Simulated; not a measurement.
All numbers below come from DFT PBE, scalar-relativistic, plane waves, PAW. All cells share a 420 eV cutoff and Γ-centred k meshes spaced about 0.3 Å⁻¹ or finer (0.25 for metals, 2π included). These runs have no spin polarisation.

All energies are static (0 K, no zero-point motion).

Two relaxed structures of Mo2Cl:

A.

```xyz
6
Lattice="3.1180 0.0000 0.0000 0.0000 3.1180 0.0000 0.0000 0.0000 11.9755" Properties=species:S:1:pos:R:3 pbc="T T T"
Mo    1.5590    0.0000    9.6519
Mo    0.0000    1.5590   11.1843
Mo    0.0000    1.5590    2.3236
Mo    1.5590    0.0000    0.7913
Cl    0.0000    1.5590    7.9203
Cl    1.5590    0.0000    4.0552
```

B.

```xyz
6
Lattice="3.0890 0.0000 0.0000 -1.5445 2.6752 0.0000 0.0000 0.0000 13.8196" Properties=species:S:1:pos:R:3 pbc="T T T"
Mo    0.0000    0.0000   10.8164
Mo    0.0000    0.0000    3.0032
Mo    0.0000    1.7834    0.9983
Mo    1.5445    0.8917   12.8213
Cl    0.0000    1.7834    8.9994
Cl    1.5445    0.8917    4.8202
```

Problem. Which is lower in energy, and by how much?

Solution. A is lower, by 13 meV/atom. A has space group P4/nmm (No. 129), 19.4 Å³/atom and no gap on its mesh; B has space group P-3m1 (No. 164), 19.0 Å³/atom and no gap. Counting Cl atoms around Mo (those within 1.25 times the shortest such distance or 1.15 times the sum of covalent radii; a plus sign parts nearer from farther groups; the shortest distance is added where it is long for a bond; a slash parts the counts of unlike sites), A has Mo 1 from 3.3 Å/4 and B has Mo 3/3+3 from 4.2 Å. In A, around Mo on its first site lie 4 Mo at 2.68 Å, 4 Cl at 2.80 Å and 5 Mo at 3.11–3.12 Å; around Mo on its second site lie 8 Mo at 2.68–2.71 Å, 5 Mo at 3.11–3.12 Å and 1 Cl at 3.26 Å; Cl is surrounded by 4 Mo at 2.80 Å, 4 Cl at 3.12 Å and 1 Mo at 3.26 Å. In B, around Mo on its first site lie 3 Cl at 2.55 Å, 3 Mo at 2.68 Å and 6 Mo at 3.09 Å; Mo on its second site has 6 Mo at 2.68 Å and 6 Mo at 3.09 Å; Cl has 3 Mo at 2.55 Å and 6 Cl at 3.09 Å. Both come from trial cells of a structure search.

For metals, differences of a few meV/atom aren't resolved. No dispersion correction is applied, so the spacing and binding between layers, chains or molecules are poorly described (P4/nmm, P-3m1), and this can change margins and order among such cells. Trial moments fell under 0.15 μB along the way in P4/nmm and P-3m1; another start might hold them. A has imaginary phonons (to 179i cm⁻¹), so it is a saddle point at this level. Other cells relaxed within their symmetry can be saddle points.

Both structures are slabs of four molybdenum layers capped by chlorine on each face, so they are better seen as chlorine-terminated metal than as salt-like chlorides. With so little chlorine, most of the Mo d electrons remain available for metal–metal bonding, consistent with the absence of a gap.

The slabs differ in how the metal is packed. A resembles a slice of body-centred cubic molybdenum, with eight short Mo–Mo contacts at 2.68–2.71 Å around the inner metal. B has a compressed close-packed stacking with six at 2.68 Å, but its Mo–Cl bonds are shorter, 2.55 Å against a long 2.80 Å in A. The small margin of 13 meV/atom therefore probably reflects a trade-off between metal cohesion and Mo–Cl bonding. The preference of a roughly half-filled d band for body-centred packing may tip it towards A, but so may the treatment of attraction between the slabs.

The comparison doesn't show that either structure would survive disproportionation into molybdenum metal and the cluster-based dichloride.

Wall-clock times, where recorded: PBE cell relaxation (4 runs, 6 atoms), 1.8 to 5.8 min each on one thread; PBE phonon run, 11 min on 3 threads. They ran on AMD EPYC (Zen 3). Launch command of the longest: `dft run input.yaml --threads 3 --pin off --max-ram 7680MiB --backend cpu --events-out ev --progress --plain --runs-dir out`. This isn't a like-for-like benchmark. The hosts were shared with other jobs. The program was a development build.
